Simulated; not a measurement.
# LaPb3 (AuCu3 type): a single-point run

The task is a single-point run on LaPb3 (AuCu3 type). The structure is shown as the input types it.

Computed with an electronic-structure code (DFT PBE, spin-orbit coupling, plane waves, PAW, unless a step's input says otherwise).

1 further run of the same task is left out (set aside as unsound or not needed). Runs told in other sessions of the task aren't counted.

### Step 1. Starting point

Symmetry: Pm-3m, No. 221, cubic system. The conventional cell has a = 4.977 Å, b = 4.977 Å, c = 4.977 Å, α = 90.00°, β = 90.00°, γ = 90.00°. La (site symmetry m-3m) is surrounded by 12 Pb at 3.52 Å. Around Pb (site symmetry 4/mmm) lie 4 La at 3.52 Å and 8 Pb at 3.52 Å.

Structure file:

```cif
data_structure
_symmetry_space_group_name_H-M 'P 1'
_symmetry_Int_Tables_number 1
_cell_length_a 4.9768
_cell_length_b 4.9768
_cell_length_c 4.9768
_cell_angle_alpha 90.000
_cell_angle_beta 90.000
_cell_angle_gamma 90.000
_cell_volume 123.27
loop_
_atom_site_label
_atom_site_type_symbol
_atom_site_fract_x
_atom_site_fract_y
_atom_site_fract_z
_atom_site_occupancy
La1 La 0.00000 0.00000 0.00000 1
Pb1 Pb 0.00000 0.50000 0.50000 1
Pb2 Pb 0.50000 0.50000 0.00000 1
Pb3 Pb 0.50000 0.00000 0.50000 1
```

### Step 2. The calculation

input.yaml reads:

```yaml
crystal:
  lattice:
    - [4.9767867908, 0.0, 0.0]
    - [0.0, 4.9767867908, 0.0]
    - [0.0, 0.0, 4.9767867908]
  atoms:
    - { symbol: La, position: [0.0, 0.0, 0.0] }
    - { symbol: Pb, position: [0.0, 0.5, 0.5] }
    - { symbol: Pb, position: [0.5, 0.5, 0.0] }
    - { symbol: Pb, position: [0.5, 0.0, 0.5] }
basis:
  ecutwfc: 420
  ecutrho_ratio: 4
kpoints:
  mp_grid: { grid: [8, 8, 8] }
hamiltonian:
  xc: pbe
scf:
  occupations: { method: gaussian, width: 0.05 }
  mixing: { algorithm: anderson, beta: 0.005, ndim: 1 }
  max_iter: 80
output:
  forces: true
  stress: true
magnetization:
  noncollinear: true
  spin_orbit: true
```

Started as:

```
> dft run input.yaml --threads 4 --pin off --max-ram 7168MiB --backend cpu --events-out ev --progress --plain --runs-dir out
```

**Question.** How will this run end, and is anything wrong with its input?

The program finished normally. That alone doesn't make the input a sound one.

The suspect setting: scf.mixing.algorithm is anderson; scf.mixing.beta is 0.005; scf.mixing.ndim is 1. What could go wrong: mixing too weak. The residual crept for many cycles and then fell at once, which so weak a step can't do by itself: the program changed its mixing. Several mixing settings were changed at once, so this run can't tell how much each is to blame.

To check: delete scf.mixing.algorithm, scf.mixing.beta and scf.mixing.ndim (the default then holds).

Cost: of two timed runs behind this (inputs of 4 atoms), the shorter took 26 s of wall time and the longer 2.3 min, on 4 threads of Arm Neoverse V2. For example: PBE single point with spin-orbit coupling, 26 s. The hosts were shared, and the program was a development build.
